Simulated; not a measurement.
**Zr started on a Sn site and a Sn vacancy, 4.77 Å apart on the ideal sites in rutile SnO2, 71 atoms, charge 0**

All numbers come from an electronic-structure code (PAW, plane waves, no spin–orbit coupling) at the single k point (¼, ¼, ¼) without its symmetry partners. The atoms were relaxed with PBEsol in a fixed cell; other functionals are single points on those atoms unless said otherwise. The valence top and gap of the host come from its small cell on a dense mesh, with the band extrema sought between the mesh points, lined up by the mean potential, PBEsol gap 0.92 eV, r²SCAN gap 1.68 eV.

Cell: a = 9.538 Å, b = 9.538 Å, c = 9.636 Å, α = 90.00°, β = 90.00°, γ = 90.00°.

Nearest atoms after relaxation, from the placed atom (for vacancies from the middle of the vacant sites): O at 2.07 Å, O at 2.08 Å, O at 2.08 Å, O at 2.09 Å, O at 2.09 Å, O at 2.10 Å, Sn at 3.22 Å, Sn at 3.22 Å.

Chemical potentials μ are those of reference phases of the elements at zero temperature by the same functional (the usual solids, diamond for C, grey Sn, and the molecules H2, N2, O2, F2, Cl2, Br2 and S8).

```tsv
functional	E(defect) − E(host) − Σ nμ + q·E_VBM (eV)	monopole (eV)	alignment (eV)	formation energy at E_F = VBM (eV)	moment (μB)	wall time, shared host
PBEsol	7.99	0.00	0.00	7.99	4.0	29 s on NVIDIA GB300 (relaxation)
```

(1) Estimate the formation energy and moment that r²SCAN gives on these atoms.

r²SCAN one-electron levels near the gap (the ten most localised at most), from the host's valence top:

```csv
level (eV),spin,filling,atoms sharing it,element of the atom with most weight
-0.28,down,1.00,25.5,spread
-0.26,up,1.00,41.9,spread
-0.10,down,1.00,5.3,O
0.08,down,1.00,6.5,O
0.26,down,0.00,7.2,O
0.35,down,0.00,4.7,O
0.41,down,0.00,5.0,O
0.46,down,0.00,8.5,O
```

The charge may sit partly in a band of the host, at the cell's one k point and not at the band edge; then the formation energy is too high and the charge correction doesn't apply as it stands.

PBEsol tends to spread a hole over several anions where a hybrid would trap it on one, and single points on PBEsol atoms lack that distortion.

All elements are taken at their own reference at once; growth conditions shift these energies, within the limits that competing phases set.

One k point and a cell of this size can leave errors of several tenths of an eV in such numbers.

Answers

(1) 8.32 eV at E_F = VBM, moment 4.0 μB.
